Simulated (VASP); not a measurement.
# BP in VASP: notebook

Runs on BP. Level: PBE+D3(BJ). Tasks: single point.

Everything below comes from runs of VASP 6.6.1. Logs are shortened: lines on timing, memory, paths and dates and some standing lists are left out, and cuts for length are marked.

## (1) The slab as given

The cell holds a slab with vacuum, 2 atoms: a = 3.206 Å, b = 3.206 Å, c = 28.000 Å, α = 90.00°, β = 90.00°, γ = 120.00°.

The cell was built by a generator and needn't be a form met in nature.

## (2) Single point, PBE+D3(BJ)

File INCAR:

```
ALGO = Normal ; DIPOL = 0.5 0.5 0.500
EDIFF = 1E-6 ; ENCUT = 520
GGA = PE ; IDIPOL = 3
ISIF = 2 ; ISMEAR = 0
IVDW = 12 ; LASPH = T
LCHARG = F ; LDIPOL = T
LREAL = F ; LWAVE = F
NBANDS = 11 ; NELM = 80
PREC = Accurate ; SIGMA = 0.02
```

File KPOINTS:

```
k-points
0
Gamma
  12 12 1
```

File POSCAR:

```
BP
1.0
    3.2059830106      0.0000000000      0.0000000000
   -1.6029915053      2.7764627313      0.0000000000
    0.0000000000      0.0000000000     28.0000000000
B P
1 1
Direct
    0.3333333333      0.6666666667      0.5000000000
    0.6666666667      0.3333333333      0.5000000000
```

Potentials or basis: VASP PAW PBE potentials, release 64 (B, P).

Launch:

```sh
$ cat potpaw_PBE.64/B/POTCAR potpaw_PBE.64/P/POTCAR > POTCAR
$ mpirun -np 1 vasp_std > vasp.out
```

OUTCAR:

```text
EDIFF = 1E-6
   ENCUT = 520
   GGA = PE
   ISIF = 2
   ISMEAR = 0
   IVDW = 12
   LASPH = T
   LREAL = F
   NELM = 80
   PREC = Accurate
 IVDW          = 12

 ion  position               nearest neighbor table
   1  0.333  0.667  0.500-   2 1.85   2 1.85   2 1.85
   2  0.667  0.333  0.500-   1 1.85   1 1.85   1 1.85

  LATTYP: Found a hexagonal cell.
 ALAT       =     3.2059830106
 C/A-ratio  =     8.7336707361

  Lattice vectors:

 A1 = (   3.2059830106,   0.0000000000,   0.0000000000)
 A2 = (  -1.6029915053,   2.7764627313,   0.0000000000)
 A3 = (   0.0000000000,   0.0000000000,  28.0000000000)

Analysis of symmetry for initial positions (statically):
=====================================================================
 Subroutine PRICEL returns:
 Original cell was already a primitive cell.

 Routine SETGRP: Setting up the symmetry group for a
 hexagonal supercell.

 Subroutine GETGRP returns: Found 12 space group operations
 (whereof 12 operations were pure point group operations)
 out of a pool of 24 trial point group operations.

The static configuration has the point symmetry D_3h.

Analysis of symmetry for dynamics (positions and initial velocities):
=====================================================================
 Subroutine PRICEL returns:
 Original cell was already a primitive cell.

 Routine SETGRP: Setting up the symmetry group for a
 hexagonal supercell.

 Subroutine GETGRP returns: Found 12 space group operations
 (whereof 12 operations were pure point group operations)
 out of a pool of 24 trial point group operations.

The dynamic configuration has the point symmetry D_3h.

 Subroutine INISYM returns: Found 12 space group operations
 (whereof 12 operations are pure point group operations),
 and found     1 'primitive' translations

----------------------------------------------------------------------------------------

                                     Primitive cell

  volume of cell :     249.2362

  direct lattice vectors                    reciprocal lattice vectors
     3.205983011  0.000000000  0.000000000     0.311916812  0.180085255  0.000000000
    -1.602991505  2.776462731  0.000000000     0.000000000  0.360170511  0.000000000
     0.000000000  0.000000000 28.000000000     0.000000000  0.000000000  0.035714286

  length of vectors
     3.205983011  3.205983011 28.000000000     0.360170511  0.360170511  0.035714286

  position of ions in fractional coordinates (direct lattice)
     0.333333333  0.666666667  0.500000000
     0.666666667  0.333333333  0.500000000
[... 88 lines left out ...]
   IALGO  =     38    algorithm
   IMIX   =      4    mixing-type and parameters
     AMIX     =   0.40;   BMIX     =  1.00
     AMIX_MAG =   1.60;   BMIX_MAG =  1.00
  volume/ion in A,a.u.               =     124.62       840.96
  Fermi-wavevector in a.u.,A,eV,Ry     =   0.520277  0.983181  3.682933  0.270688
  Thomas-Fermi vector in A             =   1.538052
   LORBIT       =      0    0 simple, 1 ext, 2 COOP (PROOUT), +10 PAW based schemes
   GGA     = PE    functional components
   LHFCALC =     F    Hartree Fock is set to
   AEXX    =    0.0000 exact exchange contribution
   IVDW    =    12    specifies the selected vdW correction
   LEPSILON=     F    determine dielectric tensor
   LRPA    =     F    only Hartree local field effects (RPA)
 non-spin polarized calculation
 Gauss-broadening in eV      SIGMA  =   0.02
  energy-cutoff  :      520.00
  volume of cell :      249.24
 maximum number of plane-waves:      6768
 NGX is ok and might be reduce to    24
   NGX = 11   NGY = 11   NGZ =105

 dipolmoment           0.000000      0.000000      0.000000 electrons x Angstroem

 number of electron       8.0000000 magnetization

 dipolmoment           0.000000      0.000000     -0.000000 electrons x Angstroem

 Free energy of the ion-electron system (eV)
  ---------------------------------------------------
  ext. energy  EPLUGINS =         0.00000000
  ---------------------------------------------------
  free energy    TOTEN  =       -12.17119109 eV

  energy without entropy =      -12.17119109  energy(sigma->0) =      -12.17119109

 E-fermi :  -3.8222     XC(G=0):  -1.5476

 val. band max:       -3.9694804066   @ k =   0.3333   0.3333   0.0000
 cond. band min:      -3.0690453841   @ k =   0.3333   0.3333   0.0000
 fundamental gap:      0.9004350225
 Fermi energy:        -3.8222208770

 k-point     1 :       0.0000    0.0000    0.0000
  band No.  band energies     occupation
      1     -17.6744      2.00000
      2      -8.1311      2.00000
      3      -5.6090      2.00000
      4      -5.6090      2.00000
      5      -0.2100      0.00000
      6       0.7176      0.00000
      7       0.7176      0.00000
      8       0.9022      0.00000
      9       1.1723      0.00000
     10       1.5924      0.00000
     11       1.6123      0.00000
[... 239 lines left out ...]
 k-point    19 :       0.3333    0.3333    0.0000
  band No.  band energies     occupation
      1     -14.2244      2.00000
      2     -11.8786      2.00000
      3     -10.2449      2.00000
      4      -3.9695      2.00000
      5      -3.0690      0.00000
      6       2.4278      0.00000
      7       3.3561      0.00000
      8       4.5443      0.00000
      9       5.6784      0.00000
     10       6.6836      0.00000
     11       6.7796      0.00000

------------------------ aborting loop because EDIFF is reached ----------------------------------------

 vacuum level on the upper side and lower side of the slab       (xc-potential included)        -0.007        -0.007

 Edisp (eV)   -0.25713

 E8    (eV) :    -0.1012

  FORCE on cell =-STRESS in cart. coord.  units (eV):
  Direction    XX          YY          ZZ          XY          YZ          ZX
  --------------------------------------------------------------------------------------
  -------------------------------------------------------------------------------------
  Total      -0.05913    -0.05913    -0.00915     0.00000     0.00000     0.00000
  in kB      -0.38009    -0.38009    -0.05881     0.00000     0.00000     0.00000
  external pressure =       -0.27 kB  Pullay stress =        0.00 kB

 VOLUME and BASIS-vectors are now :
 -----------------------------------------------------------------------------
  energy-cutoff  :      520.00
  volume of cell :      249.24
      direct lattice vectors                 reciprocal lattice vectors
     3.205983011  0.000000000  0.000000000     0.311916812  0.180085255  0.000000000
    -1.602991505  2.776462731  0.000000000     0.000000000  0.360170511  0.000000000
     0.000000000  0.000000000 28.000000000     0.000000000  0.000000000  0.035714286

 POSITION                                       TOTAL-FORCE (eV/Angst)
 -----------------------------------------------------------------------------------
     -0.00000      1.85098     14.00000         0.000000     -0.000000      0.000000
      1.60299      0.92549     14.00000        -0.000000      0.000000      0.000000
 -----------------------------------------------------------------------------------
    total drift:                               -0.000000      0.000000      0.000000

  FREE ENERGIE OF THE ION-ELECTRON SYSTEM (eV)
  ---------------------------------------------------
  free  energy   TOTEN  =       -12.4283172350 eV

  energy  without entropy=      -12.4283172350  energy(sigma->0) =      -12.42831724

 vacuum level on the upper side and lower side of the slab         1.139         1.139
```

OSZICAR:

```text
N       E                     dE             d eps       ncg     rms          rms(c)
DAV:   1     0.532584403193E+02    0.53258E+02   -0.24528E+03   418   0.469E+02
DAV:   2    -0.736230791053E+01   -0.60621E+02   -0.48886E+02   663   0.804E+01
DAV:   3    -0.129592390923E+02   -0.55969E+01   -0.55891E+01   586   0.360E+01
[... 14 lines left out ...]
DAV:  18    -0.121711771067E+02   -0.11724E-04   -0.46911E-07   586   0.238E-03    0.989E-04
DAV:  19    -0.121711875423E+02   -0.10436E-04   -0.35804E-07   514   0.181E-03    0.317E-04
DAV:  20    -0.121711892719E+02   -0.17296E-05   -0.22381E-08   573   0.575E-04    0.309E-04
DAV:  21    -0.121711909323E+02   -0.16604E-05   -0.16547E-08   474   0.395E-04    0.159E-04
DAV:  22    -0.121711910918E+02   -0.15941E-06   -0.37277E-10   573   0.857E-05
   1 F= -.12428317E+02 E0= -.12428317E+02  d E =-.447231E-27
```

It took 50 s on 1 thread of Intel Xeon Platinum 8488C (Sapphire Rapids), shared host; peak memory 0.35 GiB.

What came out:

* Free energy: -12.4283 eV
* Band gap on the k mesh: 0.90 eV, direct
* Dispersion energy per atom: -0.129 eV

## (3) Single point, PBE+D3(BJ)

File INCAR:

```
SYSTEM = BP
PREC = Accurate
ENCUT = 520
EDIFF = 1E-6
ISMEAR = 0
SIGMA = 0.02
LREAL = .False.
LASPH = .True.
NELM = 80
ALGO = Normal
ISIF = 2
LWAVE = .False.
LCHARG = .True.
LDIPOL = .True.
IDIPOL = 3
DIPOL = 0.5 0.5 0.500
GGA = PE
IVDW = 12
LELF = .True.
LVHAR = .True.
LVACPOTAV = .True.
NBANDS = 11
```

File KPOINTS:

```
regular mesh
0
Gamma
  12 12 1
  0 0 0
```

File POSCAR:

```
BP
1.0
    3.2059830106      0.0000000000      0.0000000000
   -1.6029915053      2.7764627313      0.0000000000
    0.0000000000      0.0000000000     28.0000000000
B P
1 1
Direct
    0.3333333333      0.6666666667      0.5000076656
    0.6666666667      0.3333333333      0.4999923344
```

Potentials or basis: VASP PAW PBE potentials, release 64 (B, P).

Launch:

```sh
$ cat potpaw_PBE.64/B/POTCAR potpaw_PBE.64/P/POTCAR > POTCAR
$ mpirun -np 1 vasp_std > vasp.out
```

OUTCAR:

```text
SYSTEM = BP
   PREC = Accurate
   ENCUT = 520
   EDIFF = 1E-6
   ISMEAR = 0
   LREAL = .False.
   LASPH = .True.
   NELM = 80
   ISIF = 2
   GGA = PE
   IVDW = 12
 IVDW          = 12

 ion  position               nearest neighbor table
   1  0.333  0.667  0.500-   2 1.85   2 1.85   2 1.85
   2  0.667  0.333  0.500-   1 1.85   1 1.85   1 1.85

  LATTYP: Found a hexagonal cell.
 ALAT       =     3.2059830106
 C/A-ratio  =     8.7336707361

  Lattice vectors:

 A1 = (   3.2059830106,   0.0000000000,   0.0000000000)
 A2 = (  -1.6029915053,   2.7764627313,   0.0000000000)
 A3 = (   0.0000000000,   0.0000000000,  28.0000000000)

Analysis of symmetry for initial positions (statically):
=====================================================================
 Subroutine PRICEL returns:
 Original cell was already a primitive cell.

 Routine SETGRP: Setting up the symmetry group for a
 hexagonal supercell.

 Subroutine GETGRP returns: Found  6 space group operations
 (whereof  6 operations were pure point group operations)
 out of a pool of 24 trial point group operations.

The static configuration has the point symmetry C_3v.

Analysis of symmetry for dynamics (positions and initial velocities):
=====================================================================
 Subroutine PRICEL returns:
 Original cell was already a primitive cell.

 Routine SETGRP: Setting up the symmetry group for a
 hexagonal supercell.

 Subroutine GETGRP returns: Found  6 space group operations
 (whereof  6 operations were pure point group operations)
 out of a pool of 24 trial point group operations.

The dynamic configuration has the point symmetry C_3v.

 Subroutine INISYM returns: Found  6 space group operations
 (whereof  6 operations are pure point group operations),
 and found     1 'primitive' translations

----------------------------------------------------------------------------------------

                                     Primitive cell

  volume of cell :     249.2362

[... 118 lines left out ...]
 NGX is ok and might be reduce to    24
   NGX = 11   NGY = 11   NGZ =105

 number of electron       8.0000000 magnetization

 dipolmoment           0.000000      0.000000      0.000009 electrons x Angstroem

 Free energy of the ion-electron system (eV)
  ---------------------------------------------------
  ext. energy  EPLUGINS =         0.00000000
  ---------------------------------------------------
  free energy    TOTEN  =       -12.17119085 eV

  energy without entropy =      -12.17119085  energy(sigma->0) =      -12.17119085

 E-fermi :  -3.8222     XC(G=0):  -1.5477

 val. band max:       -3.9694811427   @ k =   0.3333   0.3333   0.0000
 cond. band min:      -3.0690454971   @ k =   0.3333   0.3333   0.0000
 fundamental gap:      0.9004356456
 Fermi energy:        -3.8222254928

 k-point     1 :       0.0000    0.0000    0.0000
  band No.  band energies     occupation
      1     -17.6744      2.00000
      2      -8.1311      2.00000
      3      -5.6090      2.00000
      4      -5.6090      2.00000
      5      -0.2100      0.00000
      6       0.7176      0.00000
      7       0.7176      0.00000
      8       0.9022      0.00000
      9       1.1720      0.00000
     10       1.5904      0.00000
     11       1.6123      0.00000
[... 239 lines left out ...]
 k-point    19 :       0.3333    0.3333    0.0000
  band No.  band energies     occupation
      1     -14.2244      2.00000
      2     -11.8786      2.00000
      3     -10.2449      2.00000
      4      -3.9695      2.00000
      5      -3.0690      0.00000
      6       2.4278      0.00000
      7       3.3561      0.00000
      8       4.5443      0.00000
      9       5.6784      0.00000
     10       6.6836      0.00000
     11       6.7796      0.00000

------------------------ aborting loop because EDIFF is reached ----------------------------------------

 vacuum level on the upper side and lower side of the slab       (xc-potential included)        -0.130        -0.130

 Edisp (eV)   -0.25713

 E8    (eV) :    -0.1012

  FORCE on cell =-STRESS in cart. coord.  units (eV):
  Direction    XX          YY          ZZ          XY          YZ          ZX
  --------------------------------------------------------------------------------------
  -------------------------------------------------------------------------------------
  Total      -0.05913    -0.05913    -0.00915     0.00000    -0.00000     0.00000
  in kB      -0.38009    -0.38009    -0.05880     0.00000    -0.00000     0.00000
  external pressure =       -0.27 kB  Pullay stress =        0.00 kB

 VOLUME and BASIS-vectors are now :
 -----------------------------------------------------------------------------
  energy-cutoff  :      520.00
  volume of cell :      249.24
      direct lattice vectors                 reciprocal lattice vectors
     3.205983011  0.000000000  0.000000000     0.311916812  0.180085255  0.000000000
    -1.602991505  2.776462731  0.000000000     0.000000000  0.360170511  0.000000000
     0.000000000  0.000000000 28.000000000     0.000000000  0.000000000  0.035714286

 POSITION                                       TOTAL-FORCE (eV/Angst)
 -----------------------------------------------------------------------------------
     -0.00000      1.85098     14.00021        -0.000000      0.000000     -0.001119
      1.60299      0.92549     13.99979         0.000000      0.000000      0.001119
 -----------------------------------------------------------------------------------
    total drift:                               -0.000000      0.000000     -0.000002

  FREE ENERGIE OF THE ION-ELECTRON SYSTEM (eV)
  ---------------------------------------------------
  free  energy   TOTEN  =       -12.4283169909 eV

  energy  without entropy=      -12.4283169909  energy(sigma->0) =      -12.42831699

 vacuum level on the upper side and lower side of the slab         1.151         1.151
```

OSZICAR:

```text
N       E                     dE             d eps       ncg     rms          rms(c)
DAV:   1     0.532584140901E+02    0.53258E+02   -0.24528E+03   418   0.469E+02
DAV:   2    -0.736242410109E+01   -0.60621E+02   -0.48887E+02   663   0.804E+01
DAV:   3    -0.129592447247E+02   -0.55968E+01   -0.55889E+01   586   0.360E+01
[... 14 lines left out ...]
DAV:  18    -0.121711768631E+02   -0.11829E-04   -0.47472E-07   586   0.237E-03    0.989E-04
DAV:  19    -0.121711873132E+02   -0.10450E-04   -0.35898E-07   514   0.181E-03    0.316E-04
DAV:  20    -0.121711890325E+02   -0.17194E-05   -0.21992E-08   573   0.571E-04    0.309E-04
DAV:  21    -0.121711906922E+02   -0.16597E-05   -0.16473E-08   474   0.394E-04    0.160E-04
DAV:  22    -0.121711908488E+02   -0.15657E-06   -0.36941E-10   587   0.856E-05
   1 F= -.12428317E+02 E0= -.12428317E+02  d E =-.448511E-27
```

Run time: 48 s. Hardware: 1 thread of Intel Xeon Platinum 8488C (Sapphire Rapids), shared host; peak memory 0.36 GiB.

Results:

```
Free energy                            : -12.4283 eV
Band gap on the k mesh                 : 0.90 eV, direct
Dispersion energy per atom             : -0.129 eV
Ionisation potential of the upper face : 5.12 eV
```
